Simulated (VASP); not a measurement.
# MgTe (strained rocksalt), r²SCAN single-point calculation: the unnamed code's output and VASP's

```
Mg Te
1.0
     0.00000    2.97540    2.97540
     2.94565    0.00000    2.97540
     2.94565    2.97540    0.00000
Mg Te
1 1
Direct
  0.00000 0.00000 0.00000
  0.50000 0.50000 0.50000
```

The unnamed code printed

```
SCF 1 converged in 6 iterations: F = -8923.206231 eV  dr2 = 1.60e-8
  greatest PAW one-centre occupation: 1.000 electrons in one spin orbital (limit 2), on the Mg atom at site 0 (counted from 0), in its partial waves of l = 0
NSCF: frozen V_eff on 8 k-points
SCF converged after 6 iterations
Free energy (F): -8923.206231 eV
Harris-Foulkes:  -8923.206231 eV  (|F-HF|=4.33e-9)
Internal energy: -8923.206231 eV  (E = F + TS)
E sigma→0 (E₀):  -8923.206231 eV
Fermi energy:    7.614020 eV
--- Per-component energies (eV) ---
  E_band       = -624.784751
  E_kinetic    = 256.995055
  E_local      = -2781.353376  (includes V_loc(G=0)·N_el)
  E_nonlocal   = -214.139606
  E_hartree    = 1346.944887
  E_xc         = -143.127528
  E_vxc        = -151.846063  (∫ρ·V_xc dr)
  E_paw        = -4984.115673  (= ΣΔE_a)
  E_vpaw       = -437.553898  (= ΣTr[D̂ρ^β])
  E_aug_tail   = -0.000036  (compensation charges beyond the density's cutoff)
  E_vtau       = 9.225502  (kinetic-family band-sum trace: ∫τ·v_τ [+ j·A + Jᵃ·Aᵃ] dr)
  E_ewald      = -2404.668601
  E_core_change = 0.258647  (= ΣΔE_core)
  E_smearing   = -0.000000  (= −TS)
  E_closure    = -0.000000  (closes the sum)
  Σ components = -8923.206231   (vs F -8923.206231, Δ=0.00e0)
--- Forces (eV/Å), atoms counted from 1 ---
  atom   1  Mg     0.00000000     0.00000000    -0.00000000
  atom   2  Te     0.00000000     0.00000000    -0.00000000
  max |Σ_I F_I| component: 4.88e-30 eV/Å
--- Stress (GPa, compression-positive) ---
        0.960864       0.000000       0.000000
        0.000000       0.240439      -0.000000
        0.000000       0.000000       0.240439
  P = ⅓ Tr σ = 0.4806 GPa (4.806 kbar)
--- Band table (eV; the first three rows and the last of 59) ---
  k-point 0: bands = ["-71.4646", "-36.5620", "-36.5620", "-36.5591", "-28.8426", "-28.8398", "-28.8256", "-28.8256", "-28.8240", "-4.2485", "7.5538", "7.6140", "7.6140", "10.7343", "14.0933", "14.0933", "14.1819"]
  k-point 1: bands = ["-71.4646", "-36.5622", "-36.5621", "-36.5592", "-28.8425", "-28.8397", "-28.8254", "-28.8254", "-28.8238", "-4.1109", "6.4464", "7.4844", "7.5100", "11.5252", "14.0108", "14.2616", "14.3436"]
  k-point 2: bands = ["-71.4646", "-36.5625", "-36.5622", "-36.5594", "-28.8423", "-28.8395", "-28.8250", "-28.8247", "-28.8233", "-3.7355", "4.6529", "7.2872", "7.2897", "11.7614", "13.4611", "13.5683", "14.9232"]
  k-point 58: bands = ["-71.4646", "-36.5627", "-36.5627", "-36.5596", "-28.8415", "-28.8402", "-28.8243", "-28.8243", "-28.8208", "-2.6347", "4.2930", "4.2930", "4.8228", "11.4542", "13.5994", "14.6818", "14.6818"]
```

Each program uses its own PAW datasets. VASP's cell holds 8 valence electrons and the unnamed code's 26. The unnamed code's stress includes a Pulay correction; VASP's doesn't.

Question: What does VASP give for the same cell and level of theory?

Answer: gap between bands v and c 0.91 eV; least direct gap 2.81 eV; pressure 0.3 GPa.

From OUTCAR

```
k-points           NKPTS =     59   k-points in BZ     NKDIM =     59   number of bands    NBANDS=     11

   NELECT =       8.0000    total number of electrons

   dimension x,y,z NGX =    32 NGY =   32 NGZ =   32
   dimension x,y,z NGXF=    64 NGYF=   64 NGZF=   64

  energy-cutoff  :      520.00
  volume of cell :       52.16
      direct lattice vectors                 reciprocal lattice vectors
     0.000000000  2.975404279  2.975404279    -0.169741809  0.168044391  0.168044391
     2.945650236  0.000000000  2.975404279     0.169741809 -0.168044391  0.168044391
     2.945650236  2.975404279  0.000000000     0.169741809  0.168044391 -0.168044391

 k-points in reciprocal lattice and weights: KPOINTS created by Atomic Simulation Env
   0.00000000  0.00000000  0.00000000       0.002
   0.12500000  0.00000000  0.00000000       0.016
   0.25000000  0.00000000  0.00000000       0.016
   0.37500000  0.00000000  0.00000000       0.016
   0.50000000  0.00000000  0.00000000       0.008
   0.12500000  0.12500000  0.00000000       0.008
   0.25000000  0.12500000  0.00000000       0.031
   0.37500000  0.12500000  0.00000000       0.031
   ...

 E-fermi :   4.5345

 k-point     1 :       0.0000    0.0000    0.0000
  band No.  band energies     occupation
      1      -7.3858      2.00000
      2       4.4122      2.00000
      3       4.4732      2.00000
      4       4.4732      2.00000
      5       7.5667      0.00000
      6      10.9274      0.00000
      7      10.9274      0.00000
      8      11.0154      0.00000
      9      13.0820      0.00000
     10      13.2203      0.00000
     11      13.5813      0.00000

 k-point     2 :       0.1250    0.0000    0.0000
  band No.  band energies     occupation
      1      -7.2483      2.00000
      2       3.3003      2.00000
      3       4.3435      2.00000
      4       4.3695      2.00000
      5       8.3617      0.00000
      6      10.8513      0.00000
      7      11.0926      0.00000
      8      11.1744      0.00000
      9      11.9539      0.00000
     10      12.0375      0.00000
     11      13.2744      0.00000

 k-point     3 :       0.2500    0.0000    0.0000
  band No.  band energies     occupation
      1      -6.8731      2.00000
      2       1.5033      2.00000
      3       4.1476      2.00000
      4       4.1498      2.00000
      5       8.6038      0.00000
      6      10.2867      0.00000
      7      10.3931      0.00000
      8      11.7545      0.00000
      9      12.7435      0.00000
     10      12.7607      0.00000
     11      12.7795      0.00000

 k-point     4 :       0.3750    0.0000    0.0000
  band No.  band energies     occupation
      1      -6.4071      2.00000
      2       0.0727      2.00000
      3       3.9563      2.00000
      4       3.9828      2.00000
      5       8.3681      0.00000
      6       9.5810      0.00000
      7       9.6736      0.00000
      8      11.6116      0.00000
      9      14.3425      0.00000
     10      14.4899      0.00000
     11      14.5193      0.00000

 k-point     5 :       0.5000    0.0000    0.0000
  band No.  band energies     occupation
      1      -6.1712      2.00000
      2      -0.4973      2.00000
      3       3.8840      2.00000
      4       3.9199      2.00000
      5       8.2668      0.00000
      6       9.3376      0.00000
      7       9.4250      0.00000
      8      11.4037      0.00000
      9      15.8302      0.00000
     10      16.5182      0.00000
     11      16.5690      0.00000

 k-point     6 :       0.1250    0.1250    0.0000
  band No.  band energies     occupation
      1      -7.2044      2.00000
      2       3.4273      2.00000
      3       4.0266      2.00000
      4       4.0975      2.00000
      5       8.7321      0.00000
      6      10.0942      0.00000
      7      10.6411      0.00000
      8      11.6661      0.00000
      9      11.6952      0.00000
     10      13.4035      0.00000
     11      14.0326      0.00000

 k-point     7 :       0.2500    0.1250    0.0000
  band No.  band energies     occupation
      1      -6.9098      2.00000
      2       2.0440      2.00000
      3       3.7551      2.00000
      4       3.8766      2.00000
      5       8.8089      0.00000
      6       9.8777      0.00000
      7      10.3333      0.00000
      8      11.6075      0.00000
      9      12.7594      0.00000
     10      13.5475      0.00000
     11      13.9560      0.00000

 k-point     8 :       0.3750    0.1250    0.0000
  band No.  band energies     occupation
      1      -6.4665      2.00000
      2       0.5799      2.00000
      3       3.5249      2.00000
      4       3.5999      2.00000
      5       8.3817      0.00000
      6       9.5813      0.00000
      7      10.6761      0.00000
      8      11.6094      0.00000
      9      13.0046      0.00000
     10      15.0386      0.00000
     11      15.1555      0.00000

 ...

  Total        0.2690740      0.0361456      0.0361456      0.0000000      0.0000000     -0.0000000
  in kB        8.2656925      1.1103566      1.1103566      0.0000000      0.0000000     -0.0000000
  external PRESSURE =       3.4954686 kB  Pullay stress =       0.0000000 kB

 POSITION                                       TOTAL-FORCE (eV/Angst)
 -----------------------------------------------------------------------------------
      0.00000      0.00000      0.00000         0.000000      0.000000     -0.000000
      2.94565      2.97540      2.97540        -0.000000     -0.000000      0.000000
 -----------------------------------------------------------------------------------
    total drift:                               -0.000000     -0.000000      0.000000

  FREE ENERGIE OF THE ION-ELECTRON SYSTEM (eV)
  ---------------------------------------------------
  free  energy   TOTEN  =       -31.5288835510 eV

  energy  without entropy=      -31.5288835510  energy(sigma->0) =      -31.52888355
```

Timing: the r2SCAN single point behind this (2 atoms in its input) took 80 s of wall time on one MPI rank of Intel Xeon Platinum 8488C. The command was `mpirun -np 1 vasp_std`. The host was shared with other jobs, which can slow a run.
